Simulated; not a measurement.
A relaxed cell of P is given with its symmetry left out. The cell was found from a structure generator's guess, not taken from experiment.

Computed with DFT PBE, scalar-relativistic, plane waves, PAW. Cutoff 420 eV, Γ-centred mesh, Gaussian smearing, no spin polarisation.

```cif
data_structure
_symmetry_space_group_name_H-M 'P 1'
_symmetry_Int_Tables_number 1
_cell_length_a 4.0467
_cell_length_b 4.0467
_cell_length_c 4.0467
_cell_angle_alpha 109.471
_cell_angle_beta 109.471
_cell_angle_gamma 109.471
_cell_volume 51.01
loop_
_atom_site_label
_atom_site_type_symbol
_atom_site_fract_x
_atom_site_fract_y
_atom_site_fract_z
_atom_site_occupancy
P1 P 0.50000 0.00000 0.50000 1
P2 P 0.50000 0.50000 0.00000 1
P3 P 0.00000 0.50000 0.50000 1
```

Energies count from the standard state of P at the same level. The references include black phosphorus.

Question: Find its symmetry and describe it.

Answer: Im-3m (No. 229). Conventional cell: a = 4.673 Å. P has 4 P at 2.34 Å.

Question: How far does it lie from the standard state of P?

Answer: +0.67 eV/atom. It lies above the standard state, so it could only be metastable.

Question: Is it a metal?

Answer: Yes, bands cross the Fermi level on the 14×14×14 mesh.

Question: From what recipe could a structure generator have reached it?

Answer: One such recipe: 4-connected net of one element (Im-3m, No. 229). Other recipes can lead to the same cell.

The last run used a 14×14×14 mesh for its 3-atom cell and Gaussian smearing of 0.10 eV. The reference form of P is held partly by dispersion forces, which this level lacks. A structure relaxed within its symmetry needn't be a true minimum. Another cell of P relaxed alike, in R-3m, lies 0.63 eV/atom lower, so this cell isn't the stable form at this level.

Wall times, where recorded: PBE single point (3 atoms), 0.95 s; PBE cell relaxation (3 runs, 2 to 3 atoms), 8.1 s to 1.9 min each. They ran on one thread of Arm Neoverse V2 or Intel Xeon Platinum 8259CL (Skylake/Cascade Lake). Launch command: `dft run input.yaml --threads 1 --pin off --max-ram 2048MiB --backend cpu --events-out ev --progress --plain --runs-dir out`. This isn't a like-for-like benchmark. The hosts were shared with other jobs. The program was a development build.
